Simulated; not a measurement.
Zr₃AlN₃: rattling a relaxed structure

The structure comes from a generated guess, relaxed at this level; another structure or a mixture of phases may lie lower.

All numbers below come from DFT PBE, scalar-relativistic, plane waves, PAW. Plane waves to 420 eV, a k mesh through Γ of 10×10×4 on the computed 7-atom cell and Gaussian smearing (0.10 eV); no spin polarisation.

The cell below (7 atoms, space group P4/mmm (No. 123)) is relaxed within its symmetry.

```
CELL_PARAMETERS angstrom
3.24557 0.00000 0.00000
0.00000 3.24557 0.00000
0.00000 0.00000 8.47646
ATOMIC_POSITIONS crystal
Zr 0.50000 0.50000 0.27658
Zr 0.50000 0.50000 0.72342
Zr 0.00000 0.00000 0.00000
Al 0.00000 0.00000 0.50000
N 0.00000 0.00000 0.26360
N 0.00000 0.00000 0.73640
N 0.50000 0.50000 0.00000
```

For the test it was strained at random (σ = 1.5 % a component), the atoms were moved at random (σ = 0.10 Å), and all was relaxed again on a coarse 6×6×4 mesh (in the run’s order of axes) with 0.20 eV smearing, with no symmetry imposed.

Task: What happens?

Result: It returns, within 1 meV/atom of the unmoved cell on that mesh and with the same symmetry when read at 0.1 Å (P2/m at 0.01 Å, so small strains and shifts remain). No instability shows in this cell; modes of other wave vectors, which need another repeat, aren't tested.

Wall time of the runs with 7 atoms in the input, where recorded: PBE single point, 5.1 s; PBE cell relaxation (2 runs), 77 s to 2.2 min each. They ran on one thread of Arm Neoverse V2. Launch command: `dft run input.yaml --threads 1 --pin off --max-ram 2560MiB --backend cpu --events-out ev --progress --plain --runs-dir out`. Each time covers all that its run computed. The hosts were shared with other jobs. The program was a development build.
